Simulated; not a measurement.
Computed with DFT PBE, scalar-relativistic, plane waves, PAW. Cutoff 420 eV, Γ-centred meshes of about 0.25 Å⁻¹ or finer for metals and 0.3 Å⁻¹ for insulators (2π included), Gaussian smearing. Collinear spin where magnetic atoms keep a moment.

Temperature and zero-point effects are left out.

Two relaxed structures of Ni2GeO:

A. (no moments)

```cif
data_structure
_symmetry_space_group_name_H-M 'P-6m2'
_symmetry_Int_Tables_number 187
_cell_length_a 2.9694
_cell_length_b 2.9694
_cell_length_c 5.9197
_cell_angle_alpha 90.000
_cell_angle_beta 90.000
_cell_angle_gamma 120.000
_cell_volume 45.20
loop_
_atom_site_label
_atom_site_type_symbol
_atom_site_symmetry_multiplicity
_atom_site_Wyckoff_symbol
_atom_site_fract_x
_atom_site_fract_y
_atom_site_fract_z
_atom_site_occupancy
Ni1 Ni 2 h 0.33333 0.66667 0.78059 1
Ge1 Ge 1 b 0.00000 0.00000 0.50000 1
O1 O 1 e 0.66667 0.33333 0.00000 1
```

B. (no moments)

```cif
data_structure
_symmetry_space_group_name_H-M 'P6_3/mmc'
_symmetry_Int_Tables_number 194
_cell_length_a 2.9966
_cell_length_b 2.9966
_cell_length_c 11.6607
_cell_angle_alpha 90.000
_cell_angle_beta 90.000
_cell_angle_gamma 120.000
_cell_volume 90.68
loop_
_atom_site_label
_atom_site_type_symbol
_atom_site_symmetry_multiplicity
_atom_site_Wyckoff_symbol
_atom_site_fract_x
_atom_site_fract_y
_atom_site_fract_z
_atom_site_occupancy
Ni1 Ni 4 f 0.66667 0.33333 0.89099 1
Ge1 Ge 2 d 0.33333 0.66667 0.75000 1
O1 O 2 a 0.00000 0.00000 0.00000 1
```

Task: Which is lower in energy, and by how much?

Result: A is lower, by 11 meV/atom. A has space group P-6m2 (No. 187), 11.3 Å³/atom and no gap on its mesh; B has space group P6_3/mmc (No. 194), 11.3 Å³/atom and no gap. Counting Ge or Ni atoms around O (for each partner element, those within 1.25 times its shortest distance or 1.15 times the sum of covalent radii, where it is the nearest in units of that sum or under 1.3), A and B both have O 6. Both come from trial cells of a structure search, whose lowest cell (P1, 11.9 Å³/atom) lies 58 meV/atom below the lower of the two.

The k mesh leaves some 4 meV/atom of noise in the energy of each metallic cell. No Hubbard U is applied to the 3d shell of Ni. Trial moments fell under 0.15 μB along the way in P-6m2 and P6_3/mmc; another start might hold them. With atoms moved at random, A (by 25 meV/atom) fell into a lower structure. B had no clear such test and can be a saddle point. Some candidate types were left out of the draw beforehand, so a known form may be missing.

Wall times, where recorded: PBE cell relaxation (5 runs, 4 to 8 atoms), 30 s to 5.9 min each on one thread; PBE phonon run, 3.3 min on 3 threads. They ran on Intel Xeon 6975P-C (Granite Rapids). Launch command of the longest: `dft run input.yaml --threads 1 --pin off --max-ram 2560MiB --backend cpu --events-out ev --progress --plain --runs-dir out`. Each time covers all that its run computed. The hosts were shared, so the times are rough. The program was a development build.
